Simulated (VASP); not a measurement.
# GeH (P-3m1) in VASP: a series of runs

One crystal, GeH, is run at these levels: PBE+TS, HSE06, LDA; tasks: single point.

All numbers are computed with VASP 6.6.1; they aren't measurements. Logs are shortened: lines on timing, memory, paths and dates and some standing lists are left out, and cuts for length are marked.

## 1. Starting point

The structure is trigonal, space group P-3m1 (No. 164). Conventional cell: a = 4.062 Å, b = 4.062 Å, c = 4.948 Å, α = 90.00°, β = 90.00°, γ = 120.00°. Ge (site symmetry 3m) has 1 H at 1.54 Å as nearest neighbours. Around H (site symmetry 3m) lie 1 Ge at 1.54 Å.

Measurements of this composition are mostly on another form, of space group No. 186.

## 2. Single point, PBE+TS

INCAR reads:

```
SYSTEM = GeH
PREC = Accurate ; ENCUT = 520
EDIFF = 1E-7 ; ISMEAR = 0
SIGMA = 0.05 ; LREAL = .False.
LASPH = .True. ; NELM = 60
ALGO = Normal ; ISIF = 2
LWAVE = .False. ; LCHARG = .True.
GGA = PE ; IVDW = 2
LELF = .True. ; LVHAR = .True.
```

KPOINTS reads:

```
regular mesh
0
Gamma
  6 6 4
  0 0 0
```

POSCAR reads:

```
GeH
1.0
    4.0616500000      0.0000000000      0.0000000000
   -2.0308250000      3.5174920000      0.0000000000
    0.0000000000      0.0000000000      4.9478500000
Ge H
2 2
Direct
    0.3333330000      0.6666670000      0.5737910000
    0.6666670000      0.3333330000      0.4262090000
    0.3333330000      0.6666670000      0.8860170000
    0.6666670000      0.3333330000      0.1139830000
```

Potentials or basis: VASP PAW PBE potentials, release 64 (Ge_d, H).

Run with:

```bash
cat potpaw_PBE.64/Ge_d/POTCAR potpaw_PBE.64/H/POTCAR > POTCAR
mpirun -np 1 vasp_std > vasp.out
```

OUTCAR:

```text
SYSTEM = GeH
   PREC = Accurate
   ENCUT = 520
   EDIFF = 1E-7
   ISMEAR = 0
   LREAL = .False.
   LASPH = .True.
   NELM = 60
   ISIF = 2
   GGA = PE
   IVDW = 2
  IVDW =   2

 ion  position               nearest neighbor table
   1  0.333  0.667  0.574-   3 1.54   2 2.46   2 2.46   2 2.46
   2  0.667  0.333  0.426-   4 1.54   1 2.46   1 2.46   1 2.46
   3  0.333  0.667  0.886-   1 1.54
   4  0.667  0.333  0.114-   2 1.54

  LATTYP: Found a hexagonal cell.
 ALAT       =     4.0616500000
 C/A-ratio  =     1.2181871899

  Lattice vectors:

 A1 = (   4.0616500000,   0.0000000000,   0.0000000000)
 A2 = (  -2.0308250000,   3.5174920000,   0.0000000000)
 A3 = (   0.0000000000,   0.0000000000,   4.9478500000)

Analysis of symmetry for initial positions (statically):
=====================================================================
 Subroutine PRICEL returns:
 Original cell was already a primitive cell.

 Routine SETGRP: Setting up the symmetry group for a
 hexagonal supercell.

 Subroutine GETGRP returns: Found 12 space group operations
 (whereof 12 operations were pure point group operations)
 out of a pool of 24 trial point group operations.

The static configuration has the point symmetry D_3d.

Analysis of symmetry for dynamics (positions and initial velocities):
=====================================================================
 Subroutine PRICEL returns:
 Original cell was already a primitive cell.

 Routine SETGRP: Setting up the symmetry group for a
 hexagonal supercell.

 Subroutine GETGRP returns: Found 12 space group operations
 (whereof 12 operations were pure point group operations)
 out of a pool of 24 trial point group operations.

The dynamic configuration has the point symmetry D_3d.

 Subroutine INISYM returns: Found 12 space group operations
 (whereof 12 operations are pure point group operations),
 and found     1 'primitive' translations

----------------------------------------------------------------------------------------

                                     Primitive cell

  volume of cell :      70.6890

  direct lattice vectors                    reciprocal lattice vectors
     4.061650000  0.000000000  0.000000000     0.246205360  0.142146734  0.000000000
    -2.030825000  3.517492000  0.000000000     0.000000000  0.284293468  0.000000000
     0.000000000  0.000000000  4.947850000     0.000000000  0.000000000  0.202107986

  length of vectors
     4.061650000  4.061649930  4.947850000     0.284293463  0.284293468  0.202107986

  position of ions in fractional coordinates (direct lattice)
     0.333333000  0.666667000  0.573791000
     0.666667000  0.333333000  0.426209000
     0.333333000  0.666667000  0.886017000
     0.666667000  0.333333000  0.113983000

  ion indices of the primitive-cell ions
   primitive index   ion index
                 1           1
                 2           2
                 3           3
                 4           4

----------------------------------------------------------------------------------------

 KPOINTS: regular mesh

Automatic generation of k-mesh.
 Grid dimensions read from file:
 generate k-points for:    6    6    4

 Generating k-lattice:

  Cartesian coordinates                     Fractional coordinates (reciprocal lattice)
     0.041034227  0.023691122  0.000000000     0.166666667  0.000000000  0.000000000
     0.000000000  0.047382245  0.000000000     0.000000000  0.166666667  0.000000000
     0.000000000  0.000000000  0.050526997     0.000000000  0.000000000  0.250000000

  Length of vectors
     0.047382244  0.047382245  0.050526997

  Shift w.r.t. Gamma in fractional coordinates (k-lattice)
     0.000000000  0.000000000  0.000000000

 Subroutine IBZKPT returns following result:
 ===========================================

 Found     24 irreducible k-points:

 Following reciprocal coordinates:
            Coordinates               Weight
  0.000000  0.000000  0.000000      1.000000
  0.166667  0.000000  0.000000      6.000000
  0.333333  0.000000  0.000000      6.000000
  0.500000 -0.000000  0.000000      3.000000
  0.166667  0.166667  0.000000      6.000000
  0.333333  0.166667  0.000000     12.000000
[... 16 lines left out ...]
  0.333333  0.166667  0.500000     12.000000
  0.333333  0.333333  0.500000      2.000000
   k-points           NKPTS =     24   k-points in BZ     NKDIM =     24   number of bands    NBANDS=     19
   number of dos      NEDOS =    301   number of ions     NIONS =      4
   total plane-waves  NPLWV =  36000
   dimension x,y,z NGX =    30 NGY =   30 NGZ =   40
   dimension x,y,z NGXF=    60 NGYF=   60 NGZF=   80
   ions per type =               2   2
   NGX,Y,Z   is equivalent  to a cutoff of  12.28, 12.28, 13.44 a.u.
   NGXF,Y,Z  is equivalent  to a cutoff of  24.56, 24.56, 26.88 a.u.
 SYSTEM =  GeH
   PREC   = accura    normal or accurate (medium, high low for compatibility)
   ISTART =      0    job   : 0-new  1-cont  2-samecut
[... 32 lines left out ...]
   GGA     = PE    functional components
   LHFCALC =     F    Hartree Fock is set to
   AEXX    =    0.0000 exact exchange contribution
   IVDW    =     2    specifies the selected vdW correction
   LEPSILON=     F    determine dielectric tensor
   LRPA    =     F    only Hartree local field effects (RPA)
 non-spin polarized calculation
 Gauss-broadening in eV      SIGMA  =   0.05
  energy-cutoff  :      520.00
  volume of cell :       70.69
 maximum number of plane-waves:      1918
   NGX = 15   NGY = 15   NGZ = 19

 number of electron      29.9999998 magnetization

 Free energy of the ion-electron system (eV)
  ---------------------------------------------------
  ext. energy  EPLUGINS =         0.00000000
  ---------------------------------------------------
  free energy    TOTEN  =       -15.36834140 eV

  energy without entropy =      -15.36834140  energy(sigma->0) =      -15.36834140

 E-fermi :   1.6511     XC(G=0):  -8.2343

 val. band max:        1.4464631381   @ k =   0.0000   0.0000   0.5000
 cond. band min:       2.2162887924   @ k =   0.0000   0.0000   0.5000
 fundamental gap:      0.7698256543
 Fermi energy:         1.6511220117

 k-point     1 :       0.0000    0.0000    0.0000
  band No.  band energies     occupation
      1     -22.5765      2.00000
      2     -22.5765      2.00000
      3     -22.5075      2.00000
      4     -22.5075      2.00000
      5     -22.4840      2.00000
      6     -22.4335      2.00000
[... 11 lines left out ...]
     18       5.5111      0.00000
     19       6.5215      0.00000

 k-point     2 :       0.1667    0.0000    0.0000
  band No.  band energies     occupation
      1     -22.5888      2.00000
      2     -22.5839      2.00000
      3     -22.5013      2.00000
      4     -22.4889      2.00000
      5     -22.4853      2.00000
      6     -22.4269      2.00000
[... 11 lines left out ...]
     18       6.1924      0.00000
     19       6.5028      0.00000

 k-point     3 :       0.3333    0.0000    0.0000
  band No.  band energies     occupation
      1     -22.6037      2.00000
      2     -22.5870      2.00000
      3     -22.5181      2.00000
      4     -22.4811      2.00000
      5     -22.4617      2.00000
      6     -22.4021      2.00000
[... 11 lines left out ...]
     18       5.7031      0.00000
     19       8.1749      0.00000

 k-point     4 :       0.5000   -0.0000    0.0000
  band No.  band energies     occupation
      1     -22.6090      2.00000
      2     -22.5829      2.00000
      3     -22.5326      2.00000
      4     -22.4825      2.00000
      5     -22.4509      2.00000
      6     -22.3848      2.00000
[... 407 lines left out ...]
     18       6.4262      0.00000
     19       7.4853      0.00000

 k-point    23 :       0.3333    0.1667    0.5000
  band No.  band energies     occupation
      1     -22.6243      2.00000
      2     -22.5666      2.00000
      3     -22.5299      2.00000
      4     -22.4688      2.00000
      5     -22.4485      2.00000
      6     -22.4094      2.00000
[... 11 lines left out ...]
     18       7.7260      0.00000
     19       8.2178      0.00000

 k-point    24 :       0.3333    0.3333    0.5000
  band No.  band energies     occupation
      1     -22.6360      2.00000
      2     -22.5444      2.00000
      3     -22.5444      2.00000
      4     -22.4401      2.00000
      5     -22.4401      2.00000
      6     -22.4360      2.00000
[... 11 lines left out ...]
     18       7.7261      0.00000
     19       8.9827      0.00000

------------------------ aborting loop because EDIFF is reached ----------------------------------------

  Hirshfeld charges:
            ion         q(e)
   ------------------------------
      1     Ge       0.06156440
      2     Ge       0.06156440
      3     H       -0.06156440
      4     H       -0.06156440

  Tkatchenko/Scheffler method for vdW energy calculation

  Number of pair interactions contributing to vdW energy:   74163

  Edisp (eV):   -0.52061

  FORCE on cell =-STRESS in cart. coord.  units (eV):
  Direction    XX          YY          ZZ          XY          YZ          ZX
  --------------------------------------------------------------------------------------
  -------------------------------------------------------------------------------------
  Total      -0.02179    -0.02179    -0.04715     0.00000     0.00000    -0.00000
  in kB      -0.49398    -0.49398    -1.06865     0.00000     0.00000    -0.00000
  external pressure =       -0.69 kB  Pullay stress =        0.00 kB

 VOLUME and BASIS-vectors are now :
 -----------------------------------------------------------------------------
  energy-cutoff  :      520.00
  volume of cell :       70.69
      direct lattice vectors                 reciprocal lattice vectors
     4.061650000  0.000000000  0.000000000     0.246205360  0.142146734  0.000000000
    -2.030825000  3.517492000  0.000000000     0.000000000  0.284293468  0.000000000
     0.000000000  0.000000000  4.947850000     0.000000000  0.000000000  0.202107986

 POSITION                                       TOTAL-FORCE (eV/Angst)
 -----------------------------------------------------------------------------------
     -0.00000      2.34500      2.83903         0.000000      0.000000      0.008084
      2.03083      1.17250      2.10882        -0.000000      0.000000     -0.008084
     -0.00000      2.34500      4.38388        -0.000000     -0.000000      0.012196
      2.03083      1.17250      0.56397        -0.000000      0.000000     -0.012196
 -----------------------------------------------------------------------------------
    total drift:                                0.000000     -0.000000      0.000000

  FREE ENERGIE OF THE ION-ELECTRON SYSTEM (eV)
  ---------------------------------------------------
  free  energy   TOTEN  =       -15.8889560011 eV

  energy  without entropy=      -15.8889560011  energy(sigma->0) =      -15.88895600
```

It took 43 s on 1 thread of Intel Xeon Platinum 8488C (Sapphire Rapids), shared host; peak memory 0.18 GiB.

What came out:

```
Free energy                : -15.8890 eV
Pressure                   : -0.1 GPa
Largest force              : 0.012 eV/Å
Band gap on the k mesh     : 0.77 eV, direct
Hirshfeld charges          : Ge +0.06; H -0.06 e
Dispersion energy per atom : -0.130 eV
```

Forces in eV/Å, atoms in the order of the input:
```
Ge   0.000  0.000  0.008
Ge   0.000  0.000 -0.008
H    0.000  0.000  0.012
H    0.000  0.000 -0.012
```

## 3. Single point, HSE06

This run uses another cell than the first one, of 16.18 Å³/atom, 0.916 times its volume.

POSCAR reads:

```
GeH
1.0
    3.9865600000      0.0000000000      0.0000000000
   -1.9932800000      3.4524630000      0.0000000000
    0.0000000000      0.0000000000      4.7037620000
Ge H
2 2
Direct
    0.3333330000      0.6666670000      0.5769070000
    0.6666670000      0.3333330000      0.4230930000
    0.3333330000      0.6666670000      0.9054500000
    0.6666670000      0.3333330000      0.0945500000
```

INCAR.step1 reads:

```
SYSTEM = GeH
PREC = Accurate
ENCUT = 520
EDIFF = 1E-5
ISMEAR = 0
SIGMA = 0.05
LREAL = .FALSE.
LASPH = .TRUE.
NELM = 100
ALGO = Normal
ISIF = 2
LWAVE = .TRUE.
LCHARG = .FALSE.
GGA = PE
```

INCAR.step2 reads:

```
SYSTEM = GeH
PREC = Accurate
ENCUT = 520
EDIFF = 1E-6
ISMEAR = 0
SIGMA = 0.05
LREAL = .FALSE.
LASPH = .TRUE.
NELM = 100
ALGO = Normal
ISIF = 2
LWAVE = .FALSE.
LCHARG = .FALSE.
GGA = PE
LHFCALC = .TRUE.
HFSCREEN = 0.2
PRECFOCK = Fast
ISTART = 1
```

KPOINTS reads:

```
regular mesh
0
G
  6 6 4
  0 0 0
```

Potentials or basis: VASP PAW PBE potentials, release 64 (Ge_d, H).

Run with:

```bash
cat potpaw_PBE.64/Ge_d/POTCAR potpaw_PBE.64/H/POTCAR > POTCAR
cp INCAR.step1 INCAR
mpirun -np 1 vasp_std > vasp.out
cp INCAR.step2 INCAR
mpirun -np 1 vasp_std > vasp.out
```

Run time: 40 min. Hardware: 1 thread of Intel Xeon Platinum 8488C (Sapphire Rapids), shared host; peak memory 0.3 GiB.

Results (log left out):

```yaml
Free_energy: -18.1216 eV
Pressure: 1.8 GPa
Largest_force: 0.298 eV/Å
Band_gap_on_the_k_mesh: 1.88 eV, direct
```

Forces in eV/Å, atoms in the order of the input:
```
Ge   0.000  0.000  0.298
Ge   0.000  0.000 -0.298
H    0.000  0.000 -0.254
H    0.000  0.000  0.254
```

Stress tensor (GPa, compression positive):
```
2.56 0.00 0.00
0.00 2.56 0.00
0.00 0.00 0.20
```

Levels at points of the mesh, in eV from the valence-band top:
| k point | band 12 | band 13 | band 14 | band 15 | band 16 | band 17 | band 18 | band 19 |
| --- | --- | --- | --- | --- | --- | --- | --- | --- |
| (0.00, 0.00, 0.00) | -5.93 | -3.83 | -0.14 | -0.14 | 2.00 | 4.93 | 4.93 | 6.23 |
| (0.50, 0.00, 0.00) | -8.71 | -3.39 | -3.02 | -1.90 | 2.55 | 4.12 | 4.13 | 8.71 |
| (0.00, 0.00, 0.50) | -8.04 | -1.79 | 0.00 | 0.00 | 1.88 | 5.07 | 5.07 | 6.52 |
| (0.50, 0.00, 0.50) | -8.55 | -5.09 | -3.76 | -1.73 | 2.74 | 5.29 | 6.72 | 8.36 |

Caveat: the PAW data sets were made with another functional, which shifts forces and pressure a little. A k mesh can miss the band edges.

## 4. Single point, LDA

This run uses another cell than the first one, of 16.18 Å³/atom, 0.916 times its volume.

INCAR reads:

```
SYSTEM = GeH
PREC = Accurate
ENCUT = 520
EDIFF = 1E-6
ISMEAR = 0
SIGMA = 0.05
LREAL = .FALSE.
LASPH = .TRUE.
NELM = 100
ALGO = Normal
ISIF = 2
LWAVE = .FALSE.
LCHARG = .FALSE.
```

KPOINTS is that of step 3.

POSCAR is that of step 3.

Potentials or basis: VASP PAW LDA potentials, release 64 (Ge_d, H).

Run with:

```bash
cat potpaw_LDA.64/Ge_d/POTCAR potpaw_LDA.64/H/POTCAR > POTCAR
mpirun -np 1 vasp_std > vasp.out
```

Run time: 16 s. Hardware: 1 thread of Intel Xeon Platinum 8488C (Sapphire Rapids), shared host; peak memory 0.16 GiB.

The run converged. Its results:

- Free energy: -16.8555 eV
- Pressure: -0.3 GPa
- Largest force: 0.020 eV/Å
- Band gap on the k mesh: 0.89 eV, direct

Forces in eV/Å, atoms in the order of the input:
```
Ge   0.000  0.000 -0.020
Ge   0.000  0.000  0.020
H    0.000  0.000  0.007
H    0.000  0.000 -0.007
```

Stress tensor (GPa, compression positive):
```
-0.20  0.00  0.00
 0.00 -0.20  0.00
 0.00  0.00 -0.43
```

Levels at points of the mesh, in eV from the valence-band top:
```
           k point  band 11  band 12  band 13  band 14  band 15  band 16  band 17  band 18  band 19
(0.00, 0.00, 0.00)   -11.66    -5.37    -3.35    -0.14    -0.14     1.21     4.06     4.06     5.15
(0.50, 0.00, 0.00)    -9.70    -7.96    -2.95    -2.56    -1.75     1.71     3.14     3.25     7.52
(0.00, 0.00, 0.50)   -11.30    -7.27    -1.34     0.00     0.00     0.89     4.19     4.19     5.50
(0.50, 0.00, 0.50)    -9.35    -7.81    -4.57    -3.30    -1.59     1.93     4.34     5.68     7.24
```

## 5. Single point, HSE06

This run uses another cell than the first one, of 20.30 Å³/atom, 1.149 times its volume.

POSCAR reads:

```
GeH
1.0
    4.0701620000      0.0000000000      0.0000000000
   -2.0350810000      3.5248640000      0.0000000000
    0.0000000000      0.0000000000      5.6600130000
Ge H
2 2
Direct
    0.3333330000      0.6666670000      0.5648020000
    0.6666670000      0.3333330000      0.4351980000
    0.3333330000      0.6666670000      0.8386330000
    0.6666670000      0.3333330000      0.1613670000
```

INCAR.step1 reads:

```
SYSTEM = GeH
  PREC = Accurate
  ENCUT = 520
  EDIFF = 1E-5
  ISMEAR = 0
  SIGMA = 0.05
  LREAL = .FALSE.
  LASPH = .TRUE.
  NELM = 100
  ALGO = Normal
  ISIF = 2
  LWAVE = .TRUE.
  LCHARG = .FALSE.
  NBANDS = 23
  GGA = PE
```

INCAR.step2 reads:

```
SYSTEM = GeH
  PREC = Accurate
  ENCUT = 520
  EDIFF = 1E-7
  ISMEAR = 0
  SIGMA = 0.05
  LREAL = .FALSE.
  LASPH = .TRUE.
  NELM = 100
  ALGO = Normal
  ISIF = 2
  LWAVE = .FALSE.
  LCHARG = .FALSE.
  GGA = PE
  LHFCALC = .TRUE.
  HFSCREEN = 0.2
  PRECFOCK = Normal
  NBANDS = 23
  ISTART = 1
```

KPOINTS reads:

```
Automatic mesh
0
G
  6 6 4
  0 0 0
```

Potentials or basis: VASP PAW PBE potentials, release 64 (Ge_d, H).

Run with:

```bash
cat potpaw_PBE.64/Ge_d/POTCAR potpaw_PBE.64/H/POTCAR > POTCAR
cp INCAR.step1 INCAR
mpirun -np 1 vasp_std > vasp.out
cp INCAR.step2 INCAR
mpirun -np 1 vasp_std > vasp.out
```

Wall time 69 min (1 thread of Intel Xeon 6975P-C (Granite Rapids), shared host); peak memory 0.35 GiB.

Results (log left out):

| Quantity | Value |
| --- | --- |
| Free energy | -18.1876 eV |
| Pressure | -1.4 GPa |
| Largest force | 0.202 eV/Å |
| Band gap on the k mesh | 1.60 eV, direct |

Forces in eV/Å, atoms in the order of the input:
```
Ge   0.000  0.000  0.077
Ge   0.000  0.000 -0.077
H    0.000  0.000 -0.202
H    0.000  0.000  0.202
```

Levels at points of the mesh, in eV from the valence-band top:
```
           k point  band 12  band 13  band 14  band 15  band 16  band 17  band 18  band 19
(0.00, 0.00, 0.00)    -6.53    -3.33    -0.02    -0.02     1.88     4.94     4.94     6.23
(0.50, 0.00, 0.00)    -8.42    -3.77    -3.13    -1.65     2.58     4.17     4.79     7.95
(0.00, 0.00, 0.50)    -7.18    -2.24     0.00     0.00     1.60     4.97     4.97     5.03
(0.50, 0.00, 0.50)    -8.42    -4.25    -3.20    -1.62     2.67     5.10     6.76     7.20
```

Caveat: the PAW data sets were made with another functional, which shifts forces and pressure a little. A k mesh can miss the band edges.

## 6. Summary

```tsv
level	potentials or basis	cell	grid for exact exchange (PRECFOCK)	screening parameter	gap on the mesh (eV)	pressure (GPa)	largest force (eV/Å)
PBE+TS	VASP PAW PBE potentials, release 64 (Ge_d, H)	P-3m1, 17.67 Å³/atom	-	-	0.77	-0.1	0.01
HSE06	VASP PAW PBE potentials, release 64 (Ge_d, H)	P-3m1, 16.18 Å³/atom	Fast	0.2 1/A	1.88	1.8	0.30
LDA	VASP PAW LDA potentials, release 64 (Ge_d, H)	P-3m1, 16.18 Å³/atom	-	-	0.89	-0.3	0.02
HSE06	VASP PAW PBE potentials, release 64 (Ge_d, H)	P-3m1, 20.3 Å³/atom	Normal	0.2 1/A	1.60	-1.4	0.20
```

Alike in all rows: task single point; no spin polarisation; k mesh 6 × 6 × 4; cutoff (eV) 520; smearing gaussian 0.05 eV.

Caveats: the PAW data sets were made with another functional, which shifts forces and pressure a little (some runs).

Absolute energies hang on the potentials; compare differences alone.
